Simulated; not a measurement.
**SiRh: reading a single point**

```
Si Rh
1.0
     5.78952    0.00000    0.00000
     0.00000    5.45777    0.00000
     0.00000    0.00000    3.51031
Si Rh
4 4
Direct
  0.58300 0.17700 0.25000
  0.41700 0.82300 0.75000
  0.08300 0.32300 0.75000
  0.91700 0.67700 0.25000
  0.19220 0.99560 0.25000
  0.80780 0.00440 0.75000
  0.69220 0.50440 0.75000
  0.30780 0.49560 0.25000
```

The numbers come from plane-wave PAW DFT: r2SCAN, no spin polarisation, 500 eV, 6×6×10 Γ-centred k points, fermi-dirac occupations (width 0.1 eV). Nothing was relaxed.

(1) Which element gives electrons and which takes them?

(2) What is the formation energy?

(3) Where is the largest force?

(4) What does the stress say?

(5) Metal or insulator?

Origin: a known structure type with other elements, at an estimated volume, so it need not be a known compound.

Cost: 3.3 min on 1 thread of Intel(R) Xeon(R) Platinum 8488C (Sapphire Rapids), on a shared host, peak memory 0.9 GiB (start from a saved density). The time holds forces, stress, Bader, DOS, bands, ELF.

Answers

(1) Bader charges in e: Si +0.92, Rh -0.92. In the mean Si gives up most and Rh takes most.

(2) -0.76 eV an atom against the elements' usual phases (free molecules for gases, crystals otherwise, with no correction for O₂ or N₂), so it is bound against them; other compounds may still compete. Relaxing would lower it.

(3) The largest is on Rh7 (and as large on other atoms): 0.95 eV/Å, components (0.87, -0.37, 0.00). It makes 156° with the line to a nearest neighbour, Si2 at 2.36 Å, pointing away from it.

(4) The pressure is 2.6 GPa (compression positive), so with the atoms held at these fractions the cell would first expand; the forces are large, so a full relaxation may end otherwise. The principal stresses -1.9, 1.5, 8.1 GPa differ, so its shape would change too.

(5) It is a metal, with about 4.4 states/eV a cell as the mean within 0.25 eV of the Fermi level, mostly Rh d (48 %) and Si p (39 %).
